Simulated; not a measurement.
**zincblende-structured LaAs**

Computed with an electronic-structure code (plane waves, PAW, 420 eV cutoff): PBE, scalar-relativistic, no spin polarisation, 10×10×10 k-mesh, Gaussian smearing of 0.05 eV; PAW files: the program's generated set soft_2.

```cif
data_structure
_symmetry_space_group_name_H-M 'P 1'
_symmetry_Int_Tables_number 1
_cell_length_a 4.8142
_cell_length_b 4.8142
_cell_length_c 4.8142
_cell_angle_alpha 60.000
_cell_angle_beta 60.000
_cell_angle_gamma 60.000
_cell_volume 78.90
loop_
_atom_site_label
_atom_site_type_symbol
_atom_site_fract_x
_atom_site_fract_y
_atom_site_fract_z
_atom_site_occupancy
La1 La 0.00000 0.00000 0.00000 1
As1 As 0.25000 0.25000 0.25000 1
```

This is a trial structure; measured cells of the compound in the Crystallography Open Database are in space group Fm-3m (rock salt).

The geometry was relaxed with PBE and stays fixed; the gap of the first row includes a band path, the others are on their meshes. A negative pressure means that the level wants a smaller cell.

| level | k-mesh | gap (eV) | P (GPa) | f electrons (Löwdin) | rough cost (core-min) |
| --- | --- | --- | --- | --- | --- |
| PBE | 10×10×10 | 1.45 | 0.0 | 0.19 | – |
| r²SCAN | 10×10×10, 500 eV | 1.70 | -0.2 | 0.17 | 0.29 |
| PBE with spin–orbit coupling | 10×10×10 | 1.37 | 0.0 | 0.18 | 0.7 |
| HSE06 | 4×4×4 | 2.01 | -0.2 | 0.12 | 0.5 |

What do the gap and the pressure become under PBEsol (10×10×10)?

Gap 1.38 eV, pressure -1.7 GPa; cost of the order of 7 core-seconds.

Give the gap and the pressure for LDA (10×10×10).

Gap 1.35 eV, pressure -2.7 GPa; cost roughly 7 core-seconds.

**Reading the ladder.**

To first order a pressure P at this geometry moves the equilibrium volume by ΔV/V ≈ P/B0, with B0 = 42 GPa from PBE's equation of state: r²SCAN −0.16/41.7 = −0.4 %, about 39.3 Å³/atom; PBEsol −1.66/41.7 = −4.0 %, about 37.9 Å³/atom; LDA −2.74/41.7 = −6.6 %, about 36.9 Å³/atom; HSE06 −0.24/41.7 = −0.6 %, about 39.2 Å³/atom (from 39.45). These are estimates, not relaxations, and those over 6 % overshoot where the cell shrinks, since it stiffens.

The pressures rise from LDA over PBEsol to PBE. The gradient terms favour an uneven density and so weaken the binding; PBEsol's are smaller than PBE's, and LDA has none.

Spin–orbit coupling narrows the gap on the mesh by 0.08 eV: it mixes and splits the levels near the band edges, and the outer parts move into the gap.

HSE06 widens the gap from 1.46 to 2.01 eV (meshes differ): its quarter of short-range exact exchange removes part of the self-interaction that holds occupied states too high in PBE.

Kohn–Sham gaps of semilocal functionals lie under measured ones, often by a third or more.

The hybrid's mesh is coarser. The hybrid's pressure is less tightly converged. Pressures are a third of the stress tensor's trace; costs are rough, on shared cores (Arm Neoverse V2).
